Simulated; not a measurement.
# Charge transition levels of H started in the widest void in cubic perovskite BaZrO3

Supercell of 41 atoms (a = 8.362 Å, b = 8.362 Å, c = 8.362 Å, α = 90.00°, β = 90.00°, γ = 90.00°), the single k point (¼, ¼, ¼) without its symmetry partners, the program with PAW and plane waves, without spin–orbit coupling. Each charge state was relaxed with PBEsol; other functionals are single points on PBEsol atoms; where several starts ran, each row takes the lowest. The valence top and gap of the host come from its small cell on a dense mesh, with the band extrema sought between the mesh points, lined up by the mean potential. Energies hold the monopole and alignment terms (assumed dielectric constant 40) and put the Fermi level at the host's valence top.

PBEsol (host gap 3.17 eV):

| charge | energy less that of q = +1 (eV) | moment (μB) | nearest atoms to the placed atom or the middle of the vacant sites (Å) |
| --- | --- | --- | --- |
| +1 | 0.000 | 0 (no spin) | O 0.99, O 2.10, O 2.13, Zr 2.35, Zr 2.37, Ba 2.56 |
| 0* | 3.863 | 1.0 | O 0.99, O 2.08, O 2.17, Zr 2.32, Zr 2.40, Ba 2.56 |
| −1 | 5.999 | 0 (no spin) | Zr 1.96, O 2.17, O 2.17, Ba 2.35, Ba 2.40, O 2.74 |

**Question.** Where do the PBEsol transition levels lie? A level (q/q′) is [E(q′) − E(q)]/(q − q′).

**Answer.** Among the charges computed, from the valence top: (+1/−1) at 3.00 eV.

**Question.** With a host gap of 4.74 eV, estimate where HSE06 puts the levels of the charges +1, −1.

**Answer.** Among the charges computed, from the valence top: (+1/−1) at 4.07 eV, across charges that are missing here (it is a level only if those are never the lowest).

HSE06 (host gap 4.74 eV):

| charge | energy less that of q = +1 (eV) | moment (μB) | nearest atoms to the placed atom or the middle of the vacant sites (Å) |
| --- | --- | --- | --- |
| +1 | 0.000 | 0 (no spin) | O 0.99, O 2.10, O 2.13, Zr 2.35, Zr 2.37, Ba 2.56 |
| −1 | 8.143 | 0 (no spin) | Zr 1.96, O 2.17, O 2.17, Ba 2.35, Ba 2.40, O 2.74 |

* the charge sits partly or wholly in a band of the host, so this cell can't place a level with this state, and a match or miss with it says little.

A level within a few tenths of an eV of an edge may be shallow, or near the edge only because that functional's gap is too small. A cell of this size at one k point can't place a shallow carrier.

Semilocal functionals tend to spread a hole or an electron that a hybrid traps, and a hybrid on PBEsol atoms lacks the distortion that traps it.

Each state relaxed from few starts and may have missed a lower structure; the structure can change with the charge, also beyond the atoms listed.

The ideal cubic host may itself distort around the defect, which enters these energies.

By PBEsol the host's top filled band at this k point lies 0.17 eV below the valence top and its lowest empty band 0.67 eV above the conduction edge. A charge in those bands shifts the levels by as much, and the point-charge term doesn't apply to it.

Hydrogen changes its chemical role with charge. As +1 it is formally a proton bound to a lattice oxygen at 0.99 Å, a hydroxide group in which an O 2p lone pair is shared with H 1s in a covalent bond. As −1 it has left the oxygen and sits 1.96 Å from Zr, as expected for a hydride with a filled 1s shell drawn to a small, highly charged cation. The neutral cell keeps the hydroxide geometry, which suggests that its extra electron enters Zr 4d conduction states rather than a hydride-like H 1s state.

In HSE06 the +1/−1 crossing lies high in the gap, at 4.07 eV, so of these two states the proton is favoured over most Fermi levels. This fits the oxide's familiar role as a proton conductor: strong O–H bonding outweighs the cost of giving up two electrons until the Fermi level is high. The PBEsol crossing is too close to the conduction edge to confirm a hydride window within the gap. Nothing here tests whether hydride would rather occupy an oxygen vacancy, its usual site in reduced perovskites.

Wall times: PBEsol single point (7 runs), 1.1 to 9.9 s each on 2 to 8 threads, plus one NVIDIA GB300 GPU for 2 of the runs; PBEsol relaxation (3 runs, 41 atoms), 8 to 46 s each on 7 to 8 threads, plus one NVIDIA GB200 GPU for 2 of the runs; HSE06 single point (9 runs), 2.8 s to 14 min each on 2 to 8 threads, plus one NVIDIA GB200 or GB300 GPU for 3 of the runs. They ran on 2 to 8 threads of Arm Neoverse V2 (where recorded), plus one NVIDIA GB200 or GB300 GPU for 7 of the runs. The times give a sense of scale, and aren't a controlled comparison. Some machines were shared with other jobs. The program was a development build.
